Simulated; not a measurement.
**LaMgTl: reading a single point**

```xyz
9
Lattice="8.1204 0.0331 -0.0406 -4.0315 6.6763 0.0289 -0.0248 0.0061 4.8779" Properties=species:S:1:pos:R:3 pbc="T T T"
La    3.4774    0.1045    0.0087
La    2.4166    3.8432   -0.0031
La    6.3897    2.8955    0.0395
Mg    6.1662    0.0901    2.3827
Mg    0.9757    1.6811    2.3879
Mg    5.0869    4.9981    2.5242
Tl    4.0485    6.6394    4.8116
Tl    4.0531    2.2365    2.4247
Tl    0.0311    4.4593    2.3715
```

The numbers come from plane-wave PAW DFT: PBE, no spin polarisation, 420 eV, 3×3×4 (shifted by 0.5, 0.5, 0 steps) k points, fermi-dirac occupations (width 0.1 eV). Nothing was relaxed.

- Contacts: Mg–Tl at 2.93 Å: least valence density 0.15 e/Å³ and ELF 0.21 there. La–Tl at 3.25 Å: least valence density 0.17 e/Å³ and ELF 0.18 there. Mg–Mg at 3.35 Å: least valence density 0.08 e/Å³ and ELF 0.41 there. Both are smooth PAW fields, read partly inside the augmentation spheres.
- Forces: The largest is on La1: 0.54 eV/Å, components (-0.19, -0.48, -0.17). It makes 150° with the line to a nearest neighbour, Tl8 at 3.27 Å, pointing away from it.
- Charges: Bader charges in e: La +1.17, Mg +1.04, Tl -2.37 to -2.08. In the mean La gives up most and Tl takes most.
- Formation energy: -0.35 eV an atom against the elements' usual phases (free molecules for gases, crystals otherwise, with no correction for O₂ or N₂), so it is bound against them; other compounds may still compete. Relaxing would lower it.
- Stress: The pressure is -0.4 GPa (compression positive), so with the atoms held at these fractions the cell is close to zero pressure. The principal stresses -2.1, -0.1, 1.0 GPa differ, so its shape would change too.
- Electronic structure: It is a metal on this mesh, though the bands barely overlap, with about 2.5 states/eV a cell as the mean within 0.25 eV of the Fermi level, mostly La d (54 %) and Tl p (27 %).

Origin: a strained cell with displaced atoms, so it need not be a known compound. Caveats: the k mesh is coarse if the cell is a metal; f levels without a U or exact exchange are poorly placed.

Timing: the run behind this (9 atoms in its input) took 1.8 min of wall time on 2 threads (processor not recorded). The program was a development build.
